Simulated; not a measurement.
**Sr$_{2}$CrAu: single run**

Launch command:

```bash
dft run input.yaml --threads 1 --pin off --max-ram 2560MiB --backend cpu --events-out ev --progress --plain --runs-dir out
```

Input:

```yaml
crystal:
  lattice:
    - [1.897856, 3.287182, 0.0]
    - [-1.897856, 3.287182, 0.0]
    - [-1.897856, 1.095724, 7.798229]
  atoms:
    - { symbol: Au, position: [0.8327, 0.3346, 0.4982] }
    - { symbol: Cr, position: [0.3333, 0.3334, 0.9999] }
    - { symbol: Sr, position: [0.9403, 0.1194, 0.821] }
    - { symbol: Sr, position: [0.7253, 0.5494, 0.176] }
  symmetry: { detect: false }
kpoints:
  mp_grid: { grid: [6, 6, 6], shift: [0.5, 0.5, 0.5] }
magnetization:
  spin_polarized: false
scf:
  occupations: { method: gaussian, width: 0.2207 }
hamiltonian:
  pseudopotentials: { kind: paw }
  xc: r2scan
basis:
  ecutwfc: 500
output:
  forces: true
  stress: true
  eigenvalues: true
  write_density: true
  write_potential: true
  elf: true
  volumetric_format: npy
```

Origin of the cell: a known structure type with other elements, at an estimated volume, so it need not be a known compound.

Output (shortened):

```
Pseudopotentials: kind: paw
Pseudopotential: Au, paw, valence charge 19, recommended cutoff 500 eV (meta_gga), Au.paw
Pseudopotential: Cr, paw, valence charge 14, recommended cutoff 500 eV (meta_gga), Cr.paw
Pseudopotential: Sr, paw, valence charge 10, recommended cutoff 500 eV (meta_gga), Sr.paw
Functional definition: r2SCAN
  exchange = r2scan_x(k0 = k0, k1 = k1, a1 = a1)
  correlation = r2scan_c
Crystal: 4 atoms, lattice volume = 97.300 Å³
Basis set: ecut = 500 eV, 2465 PW (Γ), exchange–correlation on 120×120×240 points (64 copies of the dense FFT grid, shifted against one another)
Bands: 32, of which v1, the nominal top of the filled ones, is band 27 counted from 1 (26 counted from 0)
Symmetry: 1 space group operations
[… 10 lines left out …]
Initial density: superposition of atomic densities (neutral atoms: chi_scale 0, normalization atom), corrected by the library's trained network
Functional: x = r2scan, c = r2scan; τ floored in thin density (d = 2e-4 eV/Å³)
SCF iter   1: F=—  HF=-23647.601564 eV  Δρ=5.28e-2  dr2=6.82e0  dr2_τ=1.60e-1
SCF iter   2: F=—  HF=-23648.784930 eV  Δρ=1.32e-1  dr2=2.00e1  dr2_τ=6.05e-1  recentre
SCF iter   3: F=—  HF=-23647.528197 eV  Δρ=1.35e-2  dr2=9.04e-1  dr2_τ=5.65e-3
SCF iter   4: F=—  HF=-23647.487543 eV  Δρ=7.52e-3  dr2=1.36e-1  dr2_τ=1.55e-3
SCF iter   5: F=—  HF=-23647.471372 eV  Δρ=6.91e-3  dr2=5.70e-2  dr2_τ=1.59e-3
SCF iter   6: F=—  HF=-23647.471041 eV  Δρ=2.30e-3  dr2=5.37e-3  dr2_τ=2.53e-4
SCF iter   7: F=—  HF=-23647.472291 eV  Δρ=1.55e-3  dr2=2.07e-3  dr2_τ=1.10e-4
SCF iter   8: F=—  HF=-23647.473054 eV  Δρ=6.21e-4  dr2=3.09e-4  dr2_τ=1.31e-5
SCF iter   9: F=—  HF=-23647.473236 eV  Δρ=3.43e-4  dr2=6.37e-5  dr2_τ=4.25e-6
SCF iter  10: F=—  HF=-23647.473322 eV  Δρ=4.56e-4  dr2=2.81e-4  dr2_τ=6.28e-6  recentre
SCF iter  11: F=—  HF=-23647.473313 eV  Δρ=1.27e-4  dr2=1.04e-5  dr2_τ=5.75e-7
SCF iter  12: F=—  HF=-23647.473320 eV  Δρ=1.30e-4  dr2=1.94e-5  dr2_τ=4.46e-7
SCF iter  13: F=—  HF=-23647.473320 eV  Δρ=2.56e-5  dr2=5.34e-7  dr2_τ=3.39e-8
SCF iter  14: F=—  HF=-23647.473320 eV  Δρ=1.29e-5  dr2=1.40e-7  dr2_τ=5.78e-9
SCF iter  15: F=—  HF=-23647.473320 eV  Δρ=1.01e-5  dr2=1.12e-7  dr2_τ=4.21e-9
SCF iter  16: F=-23647.473320 eV  HF=-23647.473320 eV  Δρ=2.69e-6  dr2=5.59e-9  dr2_τ=3.76e-10
SCF 1 converged in 16 iterations: F = -23647.473320 eV  dr2 = 5.59e-9
SCF converged after 16 iterations
Free energy (F): -23647.473320 eV
Harris-Foulkes:  -23647.473320 eV  (|F-HF|=2.51e-10)
Internal energy: -23647.278935 eV  (E = F + TS)
E sigma→0 (E₀):  -23647.376127 eV
Entropy (-TS):   -0.194385 eV (-48.596 meV/atom)
Fermi energy:    11.402667 eV
--- Per-component energies (eV) ---
  E_band       = -784.903904
  E_kinetic    = 1468.432442
  E_local      = -5941.214655  (includes V_loc(G=0)·N_el)
  E_nonlocal   = 568.004129
  E_hartree    = 2328.324516
  E_xc         = -685.890244
  E_vxc        = -868.276581  (∫ρ·V_xc dr)
  E_paw        = -16374.406792  (= ΣΔE_a)
  E_vpaw       = -722.100330  (= ΣTr[D̂ρ^β])
  E_aug_tail   = 0.000926  (compensation charges beyond the density's cutoff)
  E_vtau       = 53.601492  (kinetic-family band-sum trace: ∫τ·v_τ [+ j·A + Jᵃ·Aᵃ] dr)
  E_ewald      = -5009.788533
  E_core_change = -0.740724  (= ΣΔE_core)
  E_smearing   = -0.194385  (= −TS)
  Σ components = -23647.473320   (vs F -23647.473320, Δ=0.00e0)
--- Forces (eV/Å), atoms counted from 1 ---
  atom   1  Au     0.000078    -0.000087     0.047639
  atom   2  Cr     0.000596    -0.002156     0.035977
  atom   3  Sr    -0.000338    -0.016583    -0.708136
  atom   4  Sr    -0.000336     0.018827     0.624521
  max |Σ_I F_I| component: 3.76e-7 eV/Å
--- Stress (GPa, compression-positive) ---
       11.997989       0.000025       0.000018
        0.000025      12.091442       0.084177
        0.000020       0.084229      40.512431
  P = ⅓ Tr σ = 21.5340 GPa (215.340 kbar)
```

Caveats: no spin polarisation, so a magnetic state may lie lower; no spin-orbit coupling, though heavy elements are present; the k mesh is coarse if the cell is a metal; wide smearing.

The run took 47 s of wall time on 1 CPU thread(s) of a shared host, from the program's own first density.
